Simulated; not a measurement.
# Ga2SbP: a single-point run

The task is a single-point run on Ga2SbP. The structure is shown as the input types it. The cell is built on a prototype (ordering on zincblende) and needn't be the phase found in nature.

Program: an electronic-structure code. Level of theory: density functional or hybrid calculation with the settings of its input, plane waves (as first typed). These are calculated values, not measurements.

2 further runs of the same task are left out: 2 that didn't finish.

## 1. The starting structure

It takes space group P-4m2 (No. 115, tetragonal). The conventional cell has a = 4.093 Å, b = 4.093 Å, c = 5.803 Å, α = 90.00°, β = 90.00°, γ = 90.00°. Around P (site symmetry -4m2) lie 4 Ga at 2.42 Å. Ga (site symmetry 2mm) is surrounded by 2 P at 2.42 Å and 2 Sb at 2.60 Å. Around Sb (site symmetry -4m2) lie 4 Ga at 2.60 Å.

As a file:

```xyz
4
Lattice="4.0926 0.0000 0.0000 0.0000 4.0926 0.0000 0.0000 0.0000 5.8035" Properties=species:S:1:pos:R:3 pbc="T T T"
P     0.0000    0.0000    0.0000
Ga    0.0000    2.0463    4.5033
Sb    2.0463    2.0463    2.9017
Ga    2.0463    0.0000    1.3002
```

## 2. Input and run

Input file input.yaml:

```yaml
crystal:
  lattice:
    - [4.0926218747, 0.0, 0.0]
    - [0.0, 4.0926218747, 0.0]
    - [0.0, 0.0, 5.8034925813]
  atoms:
    - { symbol: P, position: [0.0, 0.0, 0.0] }
    - { symbol: Ga, position: [0.0, 0.5, 0.7759653733] }
    - { symbol: Sb, position: [0.5, 0.5, 0.5] }
    - { symbol: Ga, position: [0.5, 0.0, 0.2240346267] }
kpoints:
  mp_grid: { grid: [4, 4, 4] }
hamiltonian:
  xc: pbe
scf:
  occupations: { method: fermi_dirac, width: 0.02 }
  n_extra_bands: 5
  convergence: { dr2_threshold: 1.0 }
  max_iter: 83
output:
  forces: true
  stress: true
  eigenvalues: true
```

Run with:

```sh
$ dft run input.yaml --threads 4 --pin off --max-ram 3686MiB --backend cpu --events-out ev --progress --plain --runs-dir out
```

What happens when this is run?

This run ends as converged, with warnings (force scf threshold loose, stress scf threshold loose). Its log warns: «scf.convergence.dr2_threshold = 1e0 eV is looser than this run's default, which is 1e-7 eV or tighter. The error in the forces grows as the threshold's square root ...»

The threshold asked is loose, but the program put off the close and ended at dr2 = 8.8e-8, so little accuracy was lost here.

The test: delete scf.convergence.dr2_threshold (the default then holds).

Timing: two timed runs behind this (inputs of 4 atoms) needed 1.1 s of wall time each, on 4 threads (processor not recorded). For example: PBE single point, 1.1 s. The program was a development build.
